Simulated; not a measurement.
**CuCl: relaxation of cell and atoms**

The calculation used DFT, PBE, PAW with the program's default frozen-core files, scalar-relativistic.

Command: `dft run input.yaml --threads 1 --pin off --max-ram 2048MiB --backend cpu --events-out ev --progress --plain --runs-dir out` The run took about 27 s on 1 thread of a shared machine.

```yaml
crystal:
  lattice:
    - [0.0, 2.5982368193, 2.5982368193]
    - [2.5982368193, 0.0, 2.5982368193]
    - [2.5982368193, 2.5982368193, 0.0]
  atoms:
    - { symbol: Cu, position: [0.0, 0.0, 0.0] }
    - { symbol: Cl, position: [0.25, 0.25, 0.25] }
kpoints:
  mp_grid: { grid: [12, 12, 12] }
scf:
  occupations: { method: fermi_dirac, width: 0.05 }
hamiltonian:
  xc: pbe
  pseudopotentials: { kind: paw }
output:
  forces: true
  stress: true
relax:
  f_tol: 0.005
  max_steps: 80
  cell: {}
```

The cell is built from the zincblende type as a first guess.

The cutoff is 420 eV; energies and pressures of the walk include the program's estimate of the Pulay term.

Each frame lists the cell vectors (Å), then Cartesian positions (Å); symmetry keeps all forces zero. Free energies count from the first step, -7705.3161 eV.

The walk took 5 evaluations in all; steps that aren't listed are left out.

Step 1: E = 0.0 meV, P = 8.71 GPa

```
cell 0.0000 2.5982 2.5982 2.5982 0.0000 2.5982 2.5982 2.5982 0.0000
Cu    0.0000    0.0000    0.0000
Cl    1.2991    1.2991    1.2991
```

Step 2: E = -72.8 meV, P = 4.74 GPa

```
cell 0.0000 2.6413 2.6413 2.6413 0.0000 2.6413 2.6413 2.6413 0.0000
Cu    0.0000    0.0000    0.0000
Cl    1.3207    1.3207    1.3207
```

Step 3: E = -111.8 meV, P = 0.88 GPa

```
cell 0.0000 2.6968 2.6968 2.6968 0.0000 2.6968 2.6968 2.6968 0.0000
Cu    0.0000    0.0000    0.0000
Cl    1.3484    1.3484    1.3484
```

Problem. How does the relaxation end?

Solution. It converges, with a = 5.424 Å, b = 5.424 Å, c = 5.424 Å, α = 90.00°, β = 90.00°, γ = 90.00° (conventional cell, space group F-43m). The last solve (on a basis chosen afresh for the final cell, so its energy is not quite comparable) gives E = -114.8 meV, P = 0.00 GPa:
```
cell 0.0000 2.7121 2.7121 2.7121 0.0000 2.7121 2.7121 2.7121 0.0000
Cu    0.0000    0.0000    0.0000
Cl    1.3560    1.3560    1.3560
```
